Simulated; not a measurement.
# ThP in the rocksalt structure

Method: PBE, scalar-relativistic; no spin polarisation; PAW, 420 eV, Γ-centred 4×4×4 mesh, 0.05 eV Gaussian smearing; PAW files: the program's generated set soft_2.

```xyz
16
Lattice="0.0000 5.8570 5.8570 5.8570 0.0000 5.8570 5.8570 5.8570 0.0000" Properties=species:S:1:pos:R:3 pbc="T T T"
Th    2.9285    2.9285    2.9285
P     0.0000    0.0000    0.0000
Th    5.8570    5.8570    2.9285
P     2.9285    2.9285    0.0000
Th    5.8570    2.9285    5.8570
P     2.9285    0.0000    2.9285
Th    8.7854    5.8570    5.8570
P     5.8570    2.9285    2.9285
Th    2.9285    5.8570    5.8570
P     0.0000    2.9285    2.9285
Th    5.8570    8.7854    5.8570
P     2.9285    5.8570    2.9285
Th    5.8570    5.8570    8.7854
P     2.9285    2.9285    5.8570
Th    8.7854    8.7854    8.7854
P     5.8570    5.8570    5.8570
```

The start was a prototype's sites filled with these elements; the Crystallography Open Database holds the compound in this structure.

The cell above (space group Fm-3m at a tolerance of 0.05 Å) comes from a relaxation within its symmetry on a finer mesh. All atoms were then moved at random (spread 0.05 Å) and the cell was relaxed without symmetry at fixed volume.

Problem. What does it relax into?

Solution. It returns: the energy ends within 0.1 meV/atom of the undisturbed cell and space group Fm-3m is found again (tolerance 0.05 Å). The test covers only distortions that fit this cell.

No spin–orbit coupling, a notable omission for heavy elements. The k-mesh is coarse, so small energy differences aren't converged.

Wall-clock times with 16 atoms in the input, where recorded: PBE single point, 14 s; PBE fixed-volume relaxation, 13 min. They ran on 2 threads (processor not recorded). Launch command: `dft run input.yaml --threads 2 --pin off --max-ram 2662MiB --backend cpu --events-out ev --progress --plain --runs-dir out`. Each time covers all that its run computed. The program was a development build.
